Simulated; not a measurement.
**KPO3: ⁴¹K nuclear quadrupole resonance**

Cell: an entry of the Crystallography Open Database (COD), ions relaxed with PBE at fixed cell.

```
K P O
1.0
     4.54000    0.00000    0.00000
     0.00000    5.89000    0.00000
     0.00000    0.00000   12.80000
K P O
4 4 12
Direct
  0.27158 0.25000 0.08959
  0.72842 0.75000 0.91041
  0.22842 0.75000 0.58959
  0.77158 0.25000 0.41041
  0.81809 0.75000 0.17361
  0.18191 0.25000 0.82639
  0.68191 0.25000 0.67361
  0.31809 0.75000 0.32639
  0.16300 0.75000 0.21130
  0.83700 0.25000 0.78870
  0.33700 0.25000 0.71130
  0.66300 0.75000 0.28870
  0.76254 0.53031 0.11744
  0.23746 0.03031 0.88256
  0.73746 0.46969 0.61744
  0.26254 0.96969 0.38256
  0.23746 0.46969 0.88256
  0.76254 0.96969 0.11744
  0.26254 0.53031 0.38256
  0.73746 0.03031 0.61744
```

Atom numbers follow the list; atoms alike are taken as one site, whose name carries the number of the first.

Level of theory: DFT, r2SCAN, plane waves and PAW, scalar-relativistic, 500 eV cutoff, Γ-centred 5×4×2 k-points, Fermi–Dirac smearing 0.02 eV.

⁴¹K: I = 3/2, Q = 73.40 mb (year-2017 value). Static lattice, zero field.

Question: Predict the zero-field ⁴¹K lines of each site.

Answer: For I = 3/2 there is one line, ν = (|C_Q|/2)(1 + η²/3)^½.

| site | atoms | V_zz (10²¹ V/m²) | C_Q (MHz) | η | line frequencies (MHz) |
| --- | --- | --- | --- | --- | --- |
| K | 1, 2, 3, 4 | 1.89 | 3.35 | 0.97 | 1.92 |

Question: And for 39K (I = 3/2, Q = 60.30 mb) on K?

Answer: C_Q scales with Q to 2.75 MHz, with lines at 1.58 MHz.

The largest force is 0.8 eV/Å, so the atoms aren't at the calculated equilibrium and relaxing them would move these values.

Run time: the run behind this (20 atoms in its input) needed 78 s of wall time on one thread of Intel Xeon Platinum 8375C (Ice Lake). Launch command: `dft run input.yaml --threads 1 --pin off --max-ram 3072MiB --backend cpu --events-out ev --progress --plain --runs-dir out`. The host was shared, so the time is rough. The program was a development build.
